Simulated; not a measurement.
This run works on a generated trial structure, not on a known crystal.

Input and command of a plane-wave DFT calculation:

```yaml
crystal:
  lattice:
    - [4.436986856, 0.0, 0.0]
    - [0.0, 4.436986856, 0.0]
    - [0.0, 0.0, 18.6811093688]
  atoms:
    - { symbol: Zn, position: [0.5, 0.5, 0.1754953587] }
    - { symbol: Zn, position: [0.0, 0.0, 0.3377458272] }
    - { symbol: Zn, position: [0.5, 0.5, 0.5] }
    - { symbol: Zn, position: [0.0, 0.0, 0.6622541728] }
    - { symbol: Zn, position: [0.5, 0.5, 0.8245046413] }
    - { symbol: Cd, position: [0.0, 0.0, 0.0] }
    - { symbol: Te, position: [0.5, 0.0, 0.2565975587] }
    - { symbol: Te, position: [0.0, 0.5, 0.4188723569] }
    - { symbol: Te, position: [0.5, 0.0, 0.5811276431] }
    - { symbol: Te, position: [0.0, 0.5, 0.7434024413] }
    - { symbol: Te, position: [0.5, 0.0, 0.9052394224] }
    - { symbol: Te, position: [0.0, 0.5, 0.0947605776] }
basis:
  ecutwfc: 420
kpoints:
  mp_grid: { grid: [6, 6, 2] }
hamiltonian:
  xc: pbe
scf:
  occupations: { method: gaussian, width: 0.02 }
output:
  forces: true
  stress: true
  eigenvalues: true
  write_density: true
  write_potential: true
  elf: true
  volumetric_format: npy
relax:
  adjacent_minimum: "off"
  f_tol: 0.01
  max_steps: 80
  cell: { stress_tol: 0.05 }
```

```bash
dft run input.yaml --threads 1 --pin off --max-ram 2560MiB --backend cpu --events-out ev --progress --plain --runs-dir out
```

Processor: Intel(R) Xeon(R) Platinum 8259CL CPU @ 2.50GHz (Skylake/Cascade Lake), 1 thread, on a host shared with other jobs.

Question: Estimate time, memory and problem size.

Answer: About 4.9 min, peak memory 0.98 GiB. It solves 106 bands at 20 k points (after reduction by symmetry) with about 7239 plane waves (on the last cell), in 28 SCF iterations over 4 ionic steps.
